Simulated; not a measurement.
Sn₂C (ordering on diamond): the band gap by level of theory

All numbers come from a plane-wave code. (Calculated; non-magnetic; the phase may be known or hypothetical.)

The cell is Sn₂C, ordered on the diamond lattice (P-3m1) with 6 atoms a cell (no longer in that coordination); cell and atoms were relaxed with r2SCAN. Space group P-3m1 (No. 164), trigonal; conventional cell a = 3.501 Å, c = 12.538 Å, 22.19 Å³ an atom. C has 4 Sn at 2.17–2.19 Å; Sn has 3 C at 2.17 Å and 1 Sn at 2.90 Å; Sn has 1 C at 2.19 Å.

```cif
data_structure
_symmetry_space_group_name_H-M 'P-3m1'
_symmetry_Int_Tables_number 164
_cell_length_a 3.5014
_cell_length_b 3.5014
_cell_length_c 12.5381
_cell_angle_alpha 90.000
_cell_angle_beta 90.000
_cell_angle_gamma 120.000
_cell_volume 133.12
loop_
_atom_site_label
_atom_site_type_symbol
_atom_site_symmetry_multiplicity
_atom_site_Wyckoff_symbol
_atom_site_fract_x
_atom_site_fract_y
_atom_site_fract_z
_atom_site_occupancy
C1 C 2 d 0.33333 0.66667 0.67795 1
Sn1 Sn 2 c 0.00000 0.00000 0.38416 1
Sn2 Sn 2 d 0.66667 0.33333 0.14708 1
```

Relaxed lattice by functional, symmetry kept:

| functional | k mesh | a (Å) | c (Å) | volume (Å³/atom) |
| --- | --- | --- | --- | --- |
| PBE | 12×12×4 | 3.530 | 12.487 | 22.46 |
| r2SCAN | 12×12×2 | 3.501 | 12.538 | 22.19 |

Band edges at fixed r2SCAN geometry:

| level | k mesh | gap (eV) | kind | edges | least direct gap (eV) | rough cost |
| --- | --- | --- | --- | --- | --- | --- |
| PBE | 12×12×2 | none (overlap 3.51) | – | – | – | 11 core-seconds |
| PBE+SOC | 12×12×2 | none (overlap 3.49) | – | – | – | 50 core-seconds |
| r2SCAN | 12×12×2 | none (overlap 3.85) | – | – | – | 15 core-seconds |

All runs use a smearing of 0.02 eV.
Wave cutoffs: 420 eV, 500 eV (r2SCAN).
Points off the special ones are mesh points or PBE's searched band edges, reused at the other levels.
Costs come from shared machines and give only the order; PBE's includes the band path. The runs had 4 threads of Intel(R) Xeon(R) 6975P-C (Granite Rapids), on a shared host.

r2SCAN gives no gap: the lowest nominally empty band dips 3.85 eV below the top of the last filled one (its bottom at L, the top at K–Γ (0.75 of the way from K)), so the cell is a metal or semimetal at this level. With PBE+SOC the bands overlap by 3.49 eV (counted from 1, band 64 peaks at K–Γ (0.70 of the way from K) and band 65 bottoms out at L): no gap.

No level opens a gap, but no hybrid is among them, and semilocal functionals can close a real gap.

Only the levels marked +SOC include spin-orbit coupling.
